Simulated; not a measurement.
## What DFT gives for Sc$_{2}$FeHPd$_{4}$

```yaml
crystal:
  lattice:
    - [-2.91814, 0.02148, 3.02524]
    - [2.91690, -0.09215, 3.02400]
    - [-0.11363, 6.31278, -0.07067]
  atoms:
    - { symbol: Sc, position: [0.99710, 0.98628, 0.48943] }
    - { symbol: Sc, position: [0.50920, 0.51784, 0.01129] }
    - { symbol: Pd, position: [0.99099, 0.49955, 0.26461] }
    - { symbol: Pd, position: [0.51433, 0.99362, 0.75164] }
    - { symbol: Pd, position: [0.00875, 0.49411, 0.75183] }
    - { symbol: Pd, position: [0.51880, 0.01005, 0.25592] }
    - { symbol: Fe, position: [0.99667, 0.01582, 0.01650] }
    - { symbol: H, position: [0.51044, 0.50686, 0.49676] }
```

The numbers come from plane-wave PAW DFT: r2SCAN, no spin polarisation, 500 eV, 4×4×3 (shifted by 0.5, 0, 0.5 steps) k points, fermi-dirac occupations (width 0.0238 eV). Nothing was relaxed.

**Stress.** The pressure is 9.0 GPa (compression positive), so with the atoms held at these fractions the cell would first expand; the forces are large, so a full relaxation may end otherwise. The principal stresses 6.6, 7.3, 13.3 GPa differ, so its shape would change too.
**Forces.** The largest is on Sc1: 1.54 eV/Å, components (-0.19, 1.37, 0.66). It makes 134° with the line to a nearest neighbour, Pd3 at 2.44 Å.
**Charges.** Bader charges in e: Sc +1.58, Fe +0.15, Pd -0.81 to -0.76, H -0.19. In the mean Sc gives up most and Pd takes most.
**Contacts.** Sc–Pd at 2.44 Å: least valence density 0.40 e/Å³ and ELF 0.15 there. Pd–H at 2.48 Å: least valence density 0.17 e/Å³ and ELF 0.19 there. Pd–Fe at 2.50 Å: least valence density 0.39 e/Å³ and ELF 0.23 there. Both are smooth PAW fields, read partly inside the augmentation spheres.
**Electronic structure.** It is a metal, with about 8.7 states/eV a cell as the mean within 0.25 eV of the Fermi level, mostly Fe d (62 %) and Pd d (16 %).

Origin: a cell with a point defect, so it need not be a known compound. Caveats: no spin polarisation, so a magnetic state may lie lower; the k mesh is coarse if the cell is a metal; atoms or cell far from equilibrium.

Cost: the run behind this (8 atoms in its input) took 2.2 min on 2 threads (processor not recorded). The program was a development build.
